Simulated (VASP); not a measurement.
# NbH2 (a cell with a defect) in VASP: single point with PBE

Aim: the single point of NbH2 (a cell with a defect) with PBE.

Program: VASP 6.6.1. These are calculated values, not measurements. Logs are shortened: lines on timing, memory, paths and dates and some standing lists are left out, and cuts for length are marked.

## Step 1: The structure

The cell holds a defect, 3 atoms: a = 3.115 Å, b = 3.219 Å, c = 3.119 Å, α = 59.67°, β = 61.44°, γ = 61.80°.

The cell was built by a generator and needn't be a form met in nature.

## Step 2: Single point, PBE

The input, INCAR:

```
SYSTEM = NbH2
  PREC = Accurate
  ENCUT = 520
  EDIFF = 1E-6
  ISMEAR = -1
  SIGMA = 0.1
  LREAL = .FALSE.
  LASPH = .TRUE.
  NELM = 60
  ALGO = Fast
  ISIF = 2
  LWAVE = .FALSE.
  LCHARG = .FALSE.
  GGA = PE
  NBANDS = 14
```

The input, KPOINTS:

```
Automatic mesh
0
Gamma
  7 7 7
  0.5 0.5 0
```

The input, POSCAR:

```
NbH2
1.0
   -0.0358160000      2.1916920000      2.2134810000
    2.3120480000     -0.0615460000      2.2392110000
    2.2522270000      2.1576010000     -0.0017250000
Nb H
1 2
Direct
    0.1398370000      0.2737060000      0.2899870000
    0.7665940000      0.7823930000      0.6444870000
    0.0148470000      0.9599540000      0.9981340000
```

Potentials or basis: VASP PAW PBE potentials, release 64 (Nb_sv, H).

The run is started by

```bash
$ cat potpaw_PBE.64/Nb_sv/POTCAR potpaw_PBE.64/H/POTCAR > POTCAR
$ mpirun -np 1 vasp_std > vasp.out
```

OUTCAR:

```text
SYSTEM = NbH2
   PREC = Accurate
   ENCUT = 520
   EDIFF = 1E-6
   ISMEAR = -1
   LREAL = .FALSE.
   LASPH = .TRUE.
   NELM = 60
   ISIF = 2
   GGA = PE

 ion  position               nearest neighbor table
   1  0.140  0.274  0.290-   3 1.83   3 1.83   3 1.91   2 1.95
   2  0.767  0.782  0.644-   1 1.95
   3  0.015  0.960  0.998-   1 1.83   1 1.83   1 1.91

  LATTYP: Found a triclinic cell.
 ALAT       =     5.3844308413
 B/A-ratio  =     0.5792511136
 C/A-ratio  =     0.8273049503
 COS(alpha) =     0.0009253307
 COS(beta)  =     0.4193101804
 COS(gamma) =     0.8565674842

  Lattice vectors:

 A1 = (   2.1924060000,   4.3767480000,  -2.2426610000)
 A2 = (   2.2522270000,   2.1576010000,  -0.0017250000)
 A3 = (  -0.0240050000,   0.0274550000,  -4.4544170000)

Analysis of symmetry for initial positions (statically):
=====================================================================
 Subroutine PRICEL returns:
 Original cell was already a primitive cell.

 Routine SETGRP: Setting up the symmetry group for a
 triclinic supercell.

 Subroutine GETGRP returns: Found  1 space group operations
 (whereof  1 operations were pure point group operations)
 out of a pool of  2 trial point group operations.

The static configuration has the point symmetry C_1 .

Analysis of symmetry for dynamics (positions and initial velocities):
=====================================================================
 Subroutine PRICEL returns:
 Original cell was already a primitive cell.

 Routine SETGRP: Setting up the symmetry group for a
 triclinic supercell.

 Subroutine GETGRP returns: Found  1 space group operations
 (whereof  1 operations were pure point group operations)
 out of a pool of  2 trial point group operations.

The dynamic configuration has the point symmetry C_1 .

 Subroutine INISYM returns: Found  1 space group operations
 (whereof  1 operations are pure point group operations),
 and found     1 'primitive' translations

----------------------------------------------------------------------------------------

                                     Primitive cell

  volume of cell :      22.5837

  direct lattice vectors                    reciprocal lattice vectors
    -0.035816000  2.191692000  2.213481000    -0.213925324  0.223488964  0.227026605
     2.312048000 -0.061546000  2.239211000     0.211639237 -0.220743623  0.221995176
[... 99 lines left out ...]
   NUPDOWN=      -1.0000    fix difference up-down
   EMIN   =  10.00;   EMAX   =-10.00  energy-range for DOS
   EFERMI =   0.00;   METHOD = LEGACY
   ISMEAR =    -1;   SIGMA  =   0.10  broadening in eV -4-tet -1-fermi 0-gaus
   EFERMI_NEDOS =   21; number of points for ismear=-14 and -15
   IALGO  =     68    algorithm
   IMIX   =      4    mixing-type and parameters
     AMIX     =   0.40;   BMIX     =  1.00
     AMIX_MAG =   1.60;   BMIX_MAG =  1.00
  volume/ion in A,a.u.               =       7.53        50.80
  Fermi-wavevector in a.u.,A,eV,Ry     =   1.428369  2.699226 27.759127  2.040238
  Thomas-Fermi vector in A             =   2.548438
   LORBIT       =      0    0 simple, 1 ext, 2 COOP (PROOUT), +10 PAW based schemes
   GGA     = PE    functional components
   LHFCALC =     F    Hartree Fock is set to
   AEXX    =    0.0000 exact exchange contribution
   IVDW    =     0    specifies the selected vdW correction
   LEPSILON=     F    determine dielectric tensor
   LRPA    =     F    only Hartree local field effects (RPA)
 non-spin polarized calculation
 RMM-DIIS sequential band-by-band and
  energy-cutoff  :      520.00
  volume of cell :       22.58
 maximum number of plane-waves:       619
   NGX = 11   NGY = 11   NGZ = 11

 number of electron      15.0000000 magnetization

 Free energy of the ion-electron system (eV)
  ---------------------------------------------------
  ext. energy  EPLUGINS =         0.00000000
  ---------------------------------------------------
  free energy    TOTEN  =       -16.94602591 eV

  energy without entropy =      -16.90566437  energy(sigma->0) =      -16.92584514

 E-fermi :  10.4598     XC(G=0): -12.3320

 val. band max:       10.4585331204   @ k =   0.0714  -0.2143   0.2857
 cond. band min:      10.4632907083   @ k =   0.2143  -0.3571   0.4286
 fundamental gap:      0.0047575879
 Fermi energy:        10.4598381561

 k-point     1 :       0.0714    0.0714    0.0000
  band No.  band energies     occupation
      1     -44.7029      2.00000
      2     -20.5176      2.00000
      3     -20.4513      2.00000
      4     -20.3968      2.00000
      5      -0.4809      2.00000
      6       8.4502      2.00000
      7       9.3213      1.99998
      8       9.8896      1.99334
      9      11.4138      0.00014
     10      11.9641      0.00000
     11      13.3884      0.00000
     12      18.6495      0.00000
     13      22.6101      0.00000
     14      23.7040      0.00000
[... 377 lines left out ...]
      1     -44.5781      2.00000
      2     -21.1531      2.00000
      3     -20.7408      2.00000
      4     -20.6424      2.00000
      5       2.8600      2.00000
      6       4.0503      2.00000
      7       9.3538      1.99997
      8      12.3630      0.00000
      9      13.2396      0.00000
     10      13.6295      0.00000
     11      16.3714      0.00000
     12      17.6962      0.00000
     13      20.1196      0.00000
     14      23.0122      0.00000

 [... further k-points ...]

------------------------ aborting loop because EDIFF is reached ----------------------------------------

  FORCE on cell =-STRESS in cart. coord.  units (eV):
  Direction    XX          YY          ZZ          XY          YZ          ZX
  --------------------------------------------------------------------------------------
  -------------------------------------------------------------------------------------
  Total        0.5930082      0.8407113      1.5968873      0.7304921     -0.6896261     -0.0060139
  in kB       42.0704208     59.6434889    113.2897044     51.8240946    -48.9248920     -0.4266471
  external PRESSURE =      71.6678713 kB  Pullay stress =       0.0000000 kB

 VOLUME and BASIS-vectors are now :
 -----------------------------------------------------------------------------
  energy-cutoff  :      520.00
  volume of cell :       22.58
      direct lattice vectors                 reciprocal lattice vectors
    -0.035816000  2.191692000  2.213481000    -0.213925324  0.223488964  0.227026605
     2.312048000 -0.061546000  2.239211000     0.211639237 -0.220743623  0.221995176
     2.252227000  2.157601000 -0.001725000     0.223342486  0.230160784 -0.224281263

 POSITION                                       TOTAL-FORCE (eV/Angst)
 -----------------------------------------------------------------------------------
      1.28093      0.91531      0.92191        -0.408626     -0.021715      0.171435
      3.23300      3.02253      3.44767         0.120019      0.356281     -0.442015
      4.46695      2.12703      2.18068         0.288607     -0.334566      0.270580
 -----------------------------------------------------------------------------------
    total drift:                                0.000702     -0.000065     -0.000543

  FREE ENERGIE OF THE ION-ELECTRON SYSTEM (eV)
  ---------------------------------------------------
  free  energy   TOTEN  =       -16.9460259124 eV

  energy  without entropy=      -16.9056643673  energy(sigma->0) =      -16.92584514
```

OSZICAR:

```text
N       E                     dE             d eps       ncg     rms          rms(c)
DAV:   1     0.115897595581E+03    0.11590E+03   -0.76910E+03  4816   0.103E+03
DAV:   2    -0.105587293290E+02   -0.12646E+03   -0.11984E+03  5452   0.378E+02
DAV:   3    -0.181472141445E+02   -0.75885E+01   -0.73440E+01  9176   0.696E+01
DAV:   4    -0.182851501621E+02   -0.13794E+00   -0.13767E+00  5380   0.800E+00
[... 11 lines left out ...]
RMM:  16    -0.169460328627E+02   -0.23151E-05   -0.37882E-05  8051   0.346E-02    0.727E-02
RMM:  17    -0.169460300112E+02    0.28515E-05   -0.19038E-05  8075   0.400E-02    0.506E-02
RMM:  18    -0.169460282026E+02    0.18087E-05   -0.79324E-06  6897   0.285E-02    0.394E-02
RMM:  19    -0.169460262753E+02    0.19273E-05   -0.64901E-06  6646   0.298E-02    0.232E-02
RMM:  20    -0.169460259124E+02    0.36285E-06   -0.32048E-06  5630   0.220E-02
   1 F= -.16946026E+02 E0= -.16925845E+02  d E =-.403615E-01
```

stdout:

```text
POSCAR found type information on POSCAR NbH
 POSCAR found :  2 types and       3 ions
 scaLAPACK will be used
 LDA part: xc-table for (Slater+PW92), standard interpolation
 POSCAR, INCAR and KPOINTS ok, starting setup
 FFT: planning ... GRIDC
 FFT: planning ... GRID_SOFT
 FFT: planning ... GRID
 WAVECAR not read
 entering main loop
WARNING in EDDRMM: call to ZHEGV failed, returncode =   6  3     14
WARNING in EDDRMM: call to ZHEGV failed, returncode =   8  4     12
WARNING in EDDRMM: call to ZHEGV failed, returncode =   6  3     11
```

It took 68 s on 1 thread of Intel Xeon Platinum 8175M at 2.50GHz (Skylake/Cascade Lake), shared host; peak memory 0.18 GiB.

Results:

```yaml
Free_energy: -16.9460 eV
Pressure: 7.2 GPa
Largest_force: 0.580 eV/Å
Band_gap_on_the_k_mesh: none (metal or under the smearing width)
```

Forces in eV/Å, atoms in the order of the input:
```
Nb  -0.409 -0.022  0.171
H    0.120  0.356 -0.442
H    0.289 -0.335  0.271
```
